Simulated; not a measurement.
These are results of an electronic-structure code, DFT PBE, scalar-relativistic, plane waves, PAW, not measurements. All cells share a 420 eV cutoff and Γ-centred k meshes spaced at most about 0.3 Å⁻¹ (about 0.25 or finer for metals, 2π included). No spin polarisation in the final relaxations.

All energies are static (0 K, no zero-point motion).

Compare these two cells of GaB3Sb4, each relaxed at this level.

1.

```cif
data_structure
_symmetry_space_group_name_H-M 'Amm2'
_symmetry_Int_Tables_number 38
_cell_length_a 3.8766
_cell_length_b 7.8227
_cell_length_c 11.0986
_cell_angle_alpha 90.000
_cell_angle_beta 90.000
_cell_angle_gamma 90.000
_cell_volume 336.57
loop_
_atom_site_label
_atom_site_type_symbol
_atom_site_symmetry_multiplicity
_atom_site_Wyckoff_symbol
_atom_site_fract_x
_atom_site_fract_y
_atom_site_fract_z
_atom_site_occupancy
Ga1 Ga 2 b 0.50000 0.50000 0.99835 1
B1 B 4 d 0.00000 0.25233 0.25061 1
B2 B 2 b 0.50000 0.50000 0.49820 1
Sb1 Sb 4 e 0.50000 0.76612 0.86755 1
Sb2 Sb 2 a 0.00000 0.50000 0.62430 1
Sb3 Sb 2 a 0.00000 0.50000 0.14284 1
```

2.

```cif
data_structure
_symmetry_space_group_name_H-M 'P-43m'
_symmetry_Int_Tables_number 215
_cell_length_a 5.5148
_cell_length_b 5.5148
_cell_length_c 5.5148
_cell_angle_alpha 90.000
_cell_angle_beta 90.000
_cell_angle_gamma 90.000
_cell_volume 167.72
loop_
_atom_site_label
_atom_site_type_symbol
_atom_site_symmetry_multiplicity
_atom_site_Wyckoff_symbol
_atom_site_fract_x
_atom_site_fract_y
_atom_site_fract_z
_atom_site_occupancy
Ga1 Ga 1 a 0.00000 0.00000 0.00000 1
B1 B 3 c 0.00000 0.50000 0.50000 1
Sb1 Sb 4 e 0.26497 0.26497 0.73503 1
```

Task: Which is lower in energy, and by how much?

Result: Cell 2 is lower, by 6 meV/atom. Cell 1 has Ga and B ordered on zinc blende sites, space group Amm2 (No. 38), 21.0 Å³/atom and no gap on its mesh; cell 2 has Ga and B ordered on zinc blende sites, space group P-43m (No. 215), 21.0 Å³/atom and no gap. Even the lower one lies +0.38 eV/atom against the reference forms of the elements (uncorrected), so neither is stable at this level. In cell 1, around Ga lie 4 Sb at 2.52–2.54 Å; around B on a site of symmetry m lie 4 Sb at 2.28–2.42 Å; around Sb on a site of symmetry m lie 3 B at 2.33–2.34 Å and 1 Ga at 2.54 Å; 3 more sites not described. In cell 2, Ga has 4 Sb at 2.53 Å; B has 4 Sb at 2.34 Å; around Sb lie 3 B at 2.34 Å and 1 Ga at 2.53 Å. Both come from invented guesses. A third cell relaxed alike, in P3m1, lies 6 meV/atom below the lower of the two.

These runs have no spin–orbit coupling, which can matter for Sb. The zero gap of Amm2, P-43m may come from the functional, which often closes small gaps, or the cell may be a true semimetal. Cells relaxed within their symmetry can be saddle points.

The two cells differ in how Ga and B are distributed around Sb, not in basic bonding or density. In the cubic cell every Sb has three B neighbours and one Ga, so a shift of Sb towards the B side accommodates both bond lengths, 2.34 and 2.53 Å, at once. The Amm2 ordering has the same average but mixes B-rich and Ga-rich surroundings, and its B–Sb bonds spread over 2.28–2.42 Å. The resulting bond stretching and angular strain probably account for most of its small energy penalty.

The much larger cost of +0.38 eV/atom is common to both orderings. It probably reflects the poor size match between B and Sb and the strong multicentre bonding that elemental boron gives up. Since GaSb is a stable compound, separation into GaSb, boron and antimony should be more favourable still. The cubic cell is thus only the better of this pair, as the P3m1 cell lies lower. Differences this small between orderings don't show whether a real alloy would order at growth temperatures.

Timing: 3 of the runs behind this (PBE cell relaxation; inputs of 8 atoms) needed 3.1 to 7 min of wall time each, on one thread of Arm Neoverse V1. Launch command: `dft run input.yaml --threads 1 --pin off --max-ram 2560MiB --backend cpu --events-out ev --progress --plain --runs-dir out`. The hosts were shared with other jobs. The program was a development build.
